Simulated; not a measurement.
**Structure relaxation of Sc3In**

The calculation used an electronic-structure code, DFT PBE, scalar-relativistic, plane waves, PAW.

The start puts Sc3In on the A15 structure type (Pm-3n, No. 223), with In in place of Si, Sc in place of Cr, at a guessed volume.

Input of the last, converged step (default PAW datasets):

```yaml
crystal:
  lattice:
    - [5.7439833987, 0.0, 0.0]
    - [0.0, 5.7439833987, 0.0]
    - [0.0, 0.0, 5.7439833987]
  atoms:
    - { symbol: Sc, position: [0.0, 0.5, 0.25] }
    - { symbol: Sc, position: [0.0, 0.5, 0.75] }
    - { symbol: Sc, position: [0.25, 0.0, 0.5] }
    - { symbol: Sc, position: [0.75, 0.0, 0.5] }
    - { symbol: Sc, position: [0.5, 0.75, 0.0] }
    - { symbol: Sc, position: [0.5, 0.25, 0.0] }
    - { symbol: In, position: [0.0, 0.0, 0.0] }
    - { symbol: In, position: [0.5, 0.5, 0.5] }
basis:
  ecutwfc: 420
kpoints:
  mp_grid: { grid: [8, 8, 8] }
hamiltonian:
  xc: pbe
scf:
  occupations: { method: gaussian, width: 0.1 }
output:
  forces: true
  stress: true
  eigenvalues: true
relax:
  adjacent_minimum: "off"
  f_tol: 0.01
  max_steps: 80
  cell: { stress_tol: 0.05 }
```

Launched as:

```bash
dft run input.yaml --threads 1 --pin off --max-ram 2560MiB --backend cpu --events-out ev --progress --plain --runs-dir out
```

Time: 110 s on 1 thread of Intel(R) Xeon(R) Platinum 8488C (Sapphire Rapids), on a shared host, peak memory 0.64 GiB.

The program printed at the end:

```
SCF converged after 8 iterations
Free energy (F): -24012.534884 eV
Harris-Foulkes:  -24012.534884 eV  (|F-HF|=7.28e-12)
Internal energy: -24012.480134 eV  (E = F + TS)
E sigma→0 (E₀):  -24012.507509 eV
Entropy (-TS):   -0.054750 eV (-6.844 meV/atom)
Fermi energy:    10.340127 eV
--- Per-component energies (eV) ---
  E_band       = -981.014783
  E_kinetic    = 2054.185487
  E_local      = -6993.696939  (includes V_loc(G=0)·N_el)
  E_nonlocal   = 1231.229138
  E_hartree    = 2503.264922
  E_xc         = -1058.828969
  E_vxc        = -976.691461  (∫ρ·V_xc dr)
  E_paw        = -14042.007555  (= ΣΔE_a)
  E_vpaw       = -1302.570965  (= ΣTr[D̂ρ^β])
  E_aug_tail   = 0.000116  (compensation charges beyond the density's cutoff)
  E_ewald      = -7706.626334
  E_smearing   = -0.054750  (= −TS)
  E_closure    =  0.000000  (closes the sum)
  Σ components = -24012.534884   (vs F -24012.534884, Δ=0.00e0)
--- Forces (eV/Å), atoms counted from 1 ---
  atom   1  Sc     0.00000000     0.00000000     0.00000000
  atom   2  Sc     0.00000000     0.00000000     0.00000000
  atom   3  Sc     0.00000000     0.00000000     0.00000000
  atom   4  Sc     0.00000000     0.00000000     0.00000000
  atom   5  Sc     0.00000000     0.00000000     0.00000000
  atom   6  Sc     0.00000000     0.00000000     0.00000000
  atom   7  In     0.00000000     0.00000000     0.00000000
  atom   8  In     0.00000000     0.00000000     0.00000000
  max |Σ_I F_I| component: 4.16e-18 eV/Å
--- Stress (GPa, compression-positive) ---
       -0.013189       0.000000       0.000000
        0.000000      -0.013189       0.000000
        0.000000       0.000000      -0.013189
  P = ⅓ Tr σ = -0.0132 GPa (-0.132 kbar)
--- Relaxed structure (3 steps of the walk, 3 accepted, 1 SCFs on fresh bases) ---
  F+E_penalty+E_count = -24012.53488366 eV   max|allowed force component| = 1.207e-17 eV/Å   (the final SCF, on the basis selected at the relaxed cell)
  cell:  # Å, volume = 186.4724 Å³
    - [5.713096, 0.000000, 0.000000]
    - [0.000000, 5.713096, 0.000000]
    - [0.000000, 0.000000, 5.713096]
  atoms:
    - { symbol: Sc, position: [0.000000, 0.5, 0.250000] }
    - { symbol: Sc, position: [0.000000, 0.5, 0.75] }
    - { symbol: Sc, position: [0.25, 0.000000, 0.500000] }
    - { symbol: Sc, position: [0.75, 0.000000, 0.500000] }
    - { symbol: Sc, position: [0.5, 0.75, 0.000000] }
    - { symbol: Sc, position: [0.5, 0.25, 0.000000] }
    - { symbol: In, position: [0.000000, 0.000000, 0.000000] }
    - { symbol: In, position: [0.5, 0.5, 0.500000] }
```

Total energies depend on the potentials used, so only differences within one code and one set of settings carry meaning.

The result has space group Pm-3n (No. 223). Sc is coordinated by 2 Sc at 2.86 Å, 4 In at 3.19 Å and 8 Sc at 3.50 Å; around In lie 12 Sc at 3.19 Å.

Against the elements it lies at -0.24 eV/atom. Formation energies are uncorrected and refer to the elements' standard structures at the same level.

The k mesh leaves about 4 meV/atom of noise in metals.

Symmetry constrained the relaxation, so the result can be a saddle point.